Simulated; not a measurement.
A free-standing honeycomb monolayer of ZnS at its r2SCAN geometry, run in a plane-wave code at 3 levels of theory. All values are calculated for a non-magnetic cell, which may be hypothetical.

The r2SCANh input:
```yaml
crystal:
  lattice:
    - [3.8506952574, 0.0, 0.0]
    - [-1.9253476287, 3.3347999152, 0.0]
    - [0.0, 0.0, 24.6]
  atoms:
    - { symbol: Zn, position: [0.3333333333, 0.6666666667, 0.3333198663] }
    - { symbol: S, position: [0.6666666667, 0.3333333333, 0.3333468003] }
  periodic: [true, true, false]
kpoints:
  mp_grid: { grid: [6, 6, 1] }
  band_path:
    path: [[0.0, 0.0, 0.0], [0.5, 0.0, 0.0], [0.3333333333, 0.3333333333, 0.0]]
    npoints: 1
hamiltonian:
  xc: r2scanh
scf:
  occupations: { method: fixed }
  n_extra_bands: 4
output:
  forces: true
  stress: true
  eigenvalues: true
```

Main results, then, where recorded, the levels near the gap in eV from the Fermi energy (columns number the bands from 0), one row a point of the path (Γ, M, K):
```
Crystal: 2 atoms, lattice volume = 315.896 Å³
Symmetry: 6 space group operations
Space group: P3m1 (ITA 156)
```
```
Basis set: ecut = 500 eV, 7931 PW (Γ)
k-points: 7 of 36 (time reversal used)
SCF 1 stopped early in 4 iterations: F = -4232.843524 eV  dr2 = 3.54e-5
Exchange kernel: α = 0.1000, full range, Wigner–Seitz truncation, v(0) = 17384.4133 eV·Å³, q-mesh 6×6×1
SCF 2 stopped early in 6 iterations: F = -4232.205771 eV  dr2 = 1.71e-7
hybrid outer 1: dexx = +6.139e-4 eV, tail = 9.12e-7 eV
SCF 3 converged in 5 iterations: F = -4232.205747 eV  dr2 = 7.08e-11
hybrid outer 2: dexx = +1.524e-8 eV, tail = 2.05e-10 eV, Δε = 8.57e-4 eV, ΔF = 7.95e-5 eV/Å
Free energy (F): -4232.205747 eV
Fermi energy:    -6.587989 eV
--- 2D stress c σ (N/m, compression-positive) ---
        0.077879       0.000000       0.000000
        0.000000       0.077879       0.000000
        0.000000       0.000000       0.000000
  P = ½ c Tr σ = 0.0779 N/m
```
```tsv
band_6	band_7	band_8	band_9	band_10	band_11
-1.822	0.000	0.000	3.918	6.502	6.570
-4.522	-1.645	-0.410	5.354	5.769	9.354
-4.226	-3.275	-0.207	5.995	8.002	8.674
```

The r2SCANh gap is direct at Γ: 3.92 eV.

HSE06. Against the first input these blocks differ (the band path and keys that only write files left aside):
```yaml
hamiltonian:
  xc: hse06
```

```
Basis set: ecut = 420 eV, 6191 PW (Γ)
k-points: 7 of 36 (time reversal used)
SCF 1 stopped early in 3 iterations: F = -4222.272016 eV  dr2 = 1.20e-4
Exchange kernel: α = 0.2500, screened, ω = 0.2079 Å⁻¹, Wigner–Seitz truncation, v(0) = 1046.6341 eV·Å³, q-mesh 6×6×1
SCF 2 stopped early in 8 iterations: F = -4222.907212 eV  dr2 = 1.01e-6
hybrid outer 1: dexx = +1.047e-2 eV, tail = 3.40e-5 eV
SCF 3 converged in 5 iterations: F = -4222.906698 eV  dr2 = 8.33e-10
hybrid outer 2: dexx = +9.946e-7 eV, tail = 1.41e-8 eV, Δε = 4.84e-3 eV, ΔF = 1.63e-4 eV/Å
Free energy (F): -4222.906698 eV
Fermi energy:    -6.641660 eV
--- 2D stress c σ (N/m, compression-positive) ---
        0.704567       0.000000       0.000000
        0.000000       0.704567       0.000000
        0.000000       0.000000       0.000000
  P = ½ c Tr σ = 0.7046 N/m
```
```tsv
band_6	band_7	band_8	band_9	band_10	band_11
-1.793	0.000	0.000	3.932	6.330	6.373
-4.621	-1.618	-0.387	5.437	5.784	9.164
-4.302	-3.240	-0.184	6.025	8.115	8.612
```

HSE06 gives a direct gap of 3.93 eV at Γ. The mean in-plane stress is +0.7 N/m (compression positive), so HSE06 would enlarge the cell's area. The stress of a hybrid is loosely converged here.

PBE0. Against the first input these blocks differ (the band path and keys that only write files left aside):
```yaml
hamiltonian:
  xc: pbe0
```

```
Basis set: ecut = 420 eV, 6191 PW (Γ)
k-points: 7 of 36 (time reversal used)
SCF 1 stopped early in 3 iterations: F = -4222.272030 eV  dr2 = 1.17e-4
Exchange kernel: α = 0.2500, full range, Wigner–Seitz truncation, v(0) = 17384.4133 eV·Å³, q-mesh 6×6×1
SCF 2 stopped early in 6 iterations: F = -4223.169233 eV  dr2 = 4.51e-6
hybrid outer 1: dexx = +1.440e-2 eV, tail = 4.27e-5 eV
SCF 3 converged in 6 iterations: F = -4223.168771 eV  dr2 = 3.91e-10
hybrid outer 2: dexx = +1.100e-6 eV, tail = 1.50e-8 eV, Δε = 7.01e-3 eV, ΔF = 2.57e-4 eV/Å
Free energy (F): -4223.168771 eV
Fermi energy:    -7.009145 eV
--- 2D stress c σ (N/m, compression-positive) ---
        0.619690       0.000000       0.000000
        0.000000       0.619690       0.000000
        0.000000       0.000000       0.000000
  P = ½ c Tr σ = 0.6197 N/m
```
```tsv
band_6	band_7	band_8	band_9	band_10	band_11
-1.843	0.000	0.000	4.625	6.904	6.931
-4.682	-1.640	-0.415	6.154	6.504	9.821
-4.361	-3.289	-0.208	6.748	8.863	9.333
```

With PBE0 the gap is 4.63 eV and direct, at Γ. At this geometry PBE0 finds +0.6 N/m, compression counted positive: its own equilibrium area is larger. The stress of a hybrid is loosely converged here.

Totals of different functionals can't be compared.

The meshes of the hybrids are coarse, so their gaps aren't converged to the digits shown.

For some runs the program warns that the potential is rough where the density is thin, which bears on empty states near the vacuum.

Wall time of the runs with 2 atoms in the input: PBE band structure, 5.5 s on 2 threads; r2SCAN relaxation, 23 s on one NVIDIA H100 GPU, with 2 threads; r2SCANh single point, 27 s on one NVIDIA H100 GPU, with 2 threads; PBE relaxation, 40 s on one NVIDIA H100 GPU, with 2 threads; PBE0 single point, 43 s on one NVIDIA H100 GPU, with 2 threads; HSE06 single point, 45 s on one NVIDIA H100 GPU, with 2 threads. They ran on 2 threads of AMD EPYC 7R13 (Zen 3), plus one NVIDIA H100 GPU for 5 of the runs. The times give a sense of scale, and aren't a controlled comparison. The hosts were shared, so the times are rough. The program was a development build.
